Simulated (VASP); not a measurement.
Write the native input for VASP 6.6.1 that does the following.

| Item | Value |
| --- | --- |
| Task | single point |
| Functional | LDA |
| Potentials or basis | VASP PAW LDA potentials, release 64 (Pt, S) |
| Cutoff | 520 eV |
| k mesh | 6 × 6 × 6 |
| Occupations | gaussian, width 0.05 eV |
| Spin | collinear spin, ferromagnetic start |
| Starting moments | [0.5, 0.0] μB |
| Further INCAR settings | ALGO = Normal; EDIFF = 1e-07; NBANDS = 19 |

The structure of PtS lies in POSCAR:

```
PtS
1.0
    0.0000000000      2.8954083300      2.8954083300
    2.8954083300      0.0000000000      2.8954083300
    2.8954083300      2.8954083300      0.0000000000
Pt S
1 1
Direct
    0.0000000000      0.0000000000      0.0000000000
    0.2500000000      0.2500000000      0.2500000000
```

The cell comes from a database or a generator and needn't be the stable form of this composition.

One way to write it, as run:

INCAR

```
SYSTEM = PtS
  PREC = Accurate
  ENCUT = 520
  EDIFF = 1E-7
  ISMEAR = 0
  SIGMA = 0.05
  LREAL = .FALSE.
  LASPH = .TRUE.
  NELM = 100
  ALGO = Normal
  ISIF = 2
  LWAVE = .FALSE.
  LCHARG = .FALSE.
  ISPIN = 2
  MAGMOM = 0.5 0
  LORBIT = 11
  LMAXMIX = 4
  GGA = CA
  NBANDS = 19
```

KPOINTS

```
Automatic mesh
0
G
  6 6 6
  0 0 0
```

Potentials or basis: VASP PAW LDA potentials, release 64 (Pt, S).

Command:

```sh
$ cat potpaw_LDA.64/Pt/POTCAR potpaw_LDA.64/S/POTCAR > POTCAR
$ mpirun -np 1 vasp_std > vasp.out
```

It gave:

```yaml
Pressure: -19.4 GPa
Band_gap_on_the_k_mesh: none (metal or under the smearing width)
Net_moment: 0.00 μB per cell
Valence_electrons_inside_the_program's_atomic_spheres: Pt 8.98; S 3.49
```

Caveat: so large a pressure means that the cell lies far from this level's equilibrium, or that cutoff or potentials fall short.

Run time: 14 s on 1 thread of AMD EPYC 9R45 (Zen 5) (shared host), peak memory 0.14 GiB.
